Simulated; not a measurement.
The cell below belongs to a search over invented structures; it isn't taken from experiment.

Input and command of a plane-wave DFT calculation:

```yaml
crystal:
  lattice:
    - [3.8533802415, -3.8294855206, 0.0]
    - [3.8533802415, 3.8294855206, 0.0]
    - [-0.2542023958, 0.0, 5.5206600632]
  atoms:
    - { symbol: In, position: [0.9652635245, 0.9652635245, 0.5089385723] }
    - { symbol: In, position: [0.5035485509, 0.0387259066, 0.9559970666] }
    - { symbol: In, position: [0.0387259066, 0.5035485509, 0.9559970666] }
    - { symbol: Au, position: [0.0060981124, 0.0060981124, 0.0211470669], spin: 1.0 }
    - { symbol: F, position: [0.4457209773, 0.4457209773, 0.931590966] }
    - { symbol: F, position: [0.9875590743, 0.5574479034, 0.5632065684] }
    - { symbol: F, position: [0.5574479034, 0.9875590743, 0.5632065684] }
basis:
  ecutwfc: 420
kpoints:
  mp_grid: { grid: [4, 4, 4] }
hamiltonian:
  xc: pbe
scf:
  occupations: { method: gaussian, width: 0.1 }
  lower_state_search: "off"
output:
  forces: true
  stress: true
  eigenvalues: true
  populations: true
magnetization:
  spin_polarized: true
```

```bash
dft run input.yaml --threads 1 --pin off --max-ram 2560MiB --backend cpu --events-out ev --progress --plain --runs-dir out
```

Processor: Arm Neoverse V1, 1 thread, on a host shared with other jobs.

Estimate time, memory and problem size.

About 67 s, peak memory 0.55 GiB. It solves 48 bands at 24 k points (after reduction by symmetry) with about 3171 plane waves, in 17 SCF iterations.
